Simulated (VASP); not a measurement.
# AlCl: screened Coulomb integrals of an active space by constrained RPA, by functional

AlCl, molecule in box, 2 atoms in the cell.

| Functional | Screened Coulomb integral, mean over all pairs of target states (eV) | Bare Coulomb integral, mean over all pairs (eV) | Time (s) |
|---|---|---|---|
| PBE | 6.69 | 7.87 | 39 |
| LDA | 6.71 | 7.90 | 31 |
| r2SCAN | 6.90 | 8.03 | 136 |
| PBE0 | 6.78 | 7.74 | 90 |

Limits: bands 6 and 7 have equal energies, and equal levels are mixed arbitrarily, so single integrals with them aren't fixed.

## Input of the first row

INCAR.step1:
```
ENCUT    = 350            # plane-wave cutoff, eV
PREC     = Accurate       # precision mode
ISMEAR   = -1             # smearing method
SIGMA    = 0.02           # smearing width, eV
LASPH    = True           # aspherical terms in the spheres
EDIFF    = 1E-7           # SCF threshold, eV
GGA      = PE             # functional
ALGO     = Normal         # electronic algorithm
NELM     = 150            # most SCF steps
LWAVE    = True           # write WAVECAR
LCHARG   = False          # write CHGCAR
```

INCAR.step2, as INCAR.step1 but for:
```
- NELM = 150
+ NELM = 40
+ NELMIN = 12
+ NBANDS = 276
+ LOPTICS = True
```

INCAR.step3:
```
ENCUT    = 350            # plane-wave cutoff, eV
PREC     = Accurate       # precision mode
ISMEAR   = -1             # smearing method
SIGMA    = 0.02           # smearing width, eV
LASPH    = True           # aspherical terms in the spheres
GGA      = PE             # functional
ALGO     = CRPA           # electronic algorithm
NBANDS   = 280            # bands
ENCUTGW  = 80             # cutoff of the response function
PRECFOCK = Fast         
LOCALIZED_BASIS= BLOCH        
LWAVE    = False          # write WAVECAR
LCHARG   = False          # write CHGCAR
NCRPA_BANDS= 5 6 7        
NTARGET_STATES= 5 6 7         
```

KPOINTS:
```
k-points
0
Gamma
  1 1 1
```

POSCAR:
```
AlCl
1.0
    9.0000000000      0.0000000000      0.0000000000
    0.0000000000      9.0000000000      0.0000000000
    0.0000000000      0.0000000000     11.1300000000
Al Cl
1 1
Direct
    0.5000000000      0.5000000000      0.4043075900
    0.5000000000      0.5000000000      0.5956924100
```

Commands (each step's output is kept before the next begins):
```
cat potpaw_PBE.64/Al_GW/POTCAR potpaw_PBE.64/Cl_GW/POTCAR > POTCAR
cp INCAR.step1 INCAR
mpirun -np 8 vasp_std > vasp.out
cp INCAR.step2 INCAR
mpirun -np 8 vasp_std > vasp.out
cp INCAR.step3 INCAR
mpirun -np 8 vasp_std > vasp.out
```

Changes of the last row against the first:
```
(all steps)
+ LHFCALC = True
+ AEXX = 0.25
```

VASP 6.6.1 took 39 s on 8 cores (Intel Xeon Platinum 8488C (Sapphire Rapids)), a shared host.
